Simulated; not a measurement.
**One slab under several functionals: zincblende SiC (110), 3 layers**

All-electron LAPW, scalar-relativistic, no spin–orbit coupling; no spin polarisation. Each functional has its own bulk lattice constant and relaxed 1×1 slab, with 16 to 20 Å of vacuum and a dipole correction.

```csv
functional,area (Å²),γ (J/m²),Φ (eV),Δd12 (%)
LDA,13.25,3.45,5.46,-6.2
PBE,13.56,?,?,-6.1
r²SCAN,13.42,3.35,–,-5.7
```

Give the missing entry: row "PBE", column "Φ (eV)".

5.26.

What belongs in the row "PBE", column "γ (J/m²)"?

3.04.

Cost: 9 timed runs behind this took 9.2 s to 2.7 min of wall time each (median 64 s), on 2 threads of various Arm Neoverse and Intel Xeon processors. Shared hosts; development build.
